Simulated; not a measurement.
Elements on the sites of an ideal fcc lattice, at a guessed lattice constant:

```yaml
crystal:
  lattice:
    - [-5.89181, 3.92787, 1.96394]
    - [5.89181, 3.92787, -1.96394]
    - [-1.96394, -3.92787, -5.89181]
  atoms:
    - { symbol: Cu, position: [0.15000, 0.05000, 0.70000] }
    - { symbol: Cu, position: [0.00000, 0.00000, 0.00000] }
    - { symbol: Cu, position: [0.75000, 0.25000, 0.50000] }
    - { symbol: Cu, position: [0.80000, 0.60000, 0.40000] }
    - { symbol: Cu, position: [0.50000, 0.50000, 0.00000] }
    - { symbol: Cu, position: [0.90000, 0.30000, 0.20000] }
    - { symbol: Ru, position: [0.20000, 0.40000, 0.60000] }
    - { symbol: Ru, position: [0.60000, 0.20000, 0.80000] }
    - { symbol: Ru, position: [0.70000, 0.90000, 0.60000] }
    - { symbol: Ru, position: [0.40000, 0.80000, 0.20000] }
    - { symbol: Ru, position: [0.95000, 0.65000, 0.10000] }
    - { symbol: Au, position: [0.05000, 0.35000, 0.90000] }
    - { symbol: Au, position: [0.10000, 0.70000, 0.80000] }
    - { symbol: Au, position: [0.55000, 0.85000, 0.90000] }
    - { symbol: Au, position: [0.25000, 0.75000, 0.50000] }
    - { symbol: Au, position: [0.65000, 0.55000, 0.70000] }
    - { symbol: Au, position: [0.30000, 0.10000, 0.40000] }
    - { symbol: Au, position: [0.35000, 0.45000, 0.30000] }
    - { symbol: Au, position: [0.85000, 0.95000, 0.30000] }
    - { symbol: Au, position: [0.45000, 0.15000, 0.10000] }
```

Cell and atoms were relaxed without symmetry on coarser meshes and computed once more. All numbers below come from DFT PBE, scalar-relativistic, plane waves, PAW.

Cutoff 420 eV; k points 6×6×6 on the computed 20-atom cell (Γ-centred); Gaussian smearing, width 0.10 eV; no spin polarisation.

The relaxation ran on 2×2×2 (shifted) k points with a smearing of 0.1 eV, from sites shaken by 0.02 Å.

Task: What does the relaxation give?

Result: A volume of 15.29 Å³/atom and no gap on the mesh. It lies 0.26 eV/atom above the elements' standard states (static lattices, no corrections for gases). The atoms leave their sites by 0.11 Å (root mean square) and 0.28 Å at most, and the cell stretches by up to 1.6 % at fixed volume.

```xyz
20
Lattice="-5.9131 4.0159 1.9637 5.9010 3.9802 -1.9287 -1.9593 -4.0213 -5.8452" Properties=species:S:1:pos:R:3 pbc="T T T"
Cu   -1.9401   -2.0288   -3.8989
Cu   -1.9763    3.9527   -5.8041
Cu   -3.9581    2.0745   -1.8820
Cu   -1.9110    4.0287   -1.8997
Cu   -1.9808   -0.0094   -5.7669
Cu   -3.9961    3.9662   -0.0197
Ru   -0.0187   -0.0674   -3.8734
Ru   -4.0758    0.1275   -3.9442
Ru    0.2713    4.0202   -3.8825
Ru    1.9420    3.9103   -2.0218
Ru   -2.0724    5.9311    0.1322
Au   -0.1026   -2.0054   -5.7695
Au    2.0350   -0.0448   -5.8375
Au    0.0074    1.9789   -5.8313
Au    2.0598    1.8605   -3.8723
Au   -1.9718    2.0238   -3.9047
Au   -1.9915   -0.0216   -1.9658
Au   -0.0155    2.0000   -1.9463
Au   -0.0503    5.9395   -1.9006
Au   -1.9730    2.1200   -0.0031
```

The final mesh leaves forces up to 0.17 eV/Å and stresses up to 0.7 GPa: the relaxation ran on a coarser mesh, so the cell's shape, its bonds and its energy belong partly to that mesh.

Spin-orbit coupling is left out, which matters for the bands of heavy elements.

Cost: 2 runs of about 8.7 core-minutes in all (earlier runs that led there not counted), on AMD EPYC 9R45 (Zen 5) (shared hosts).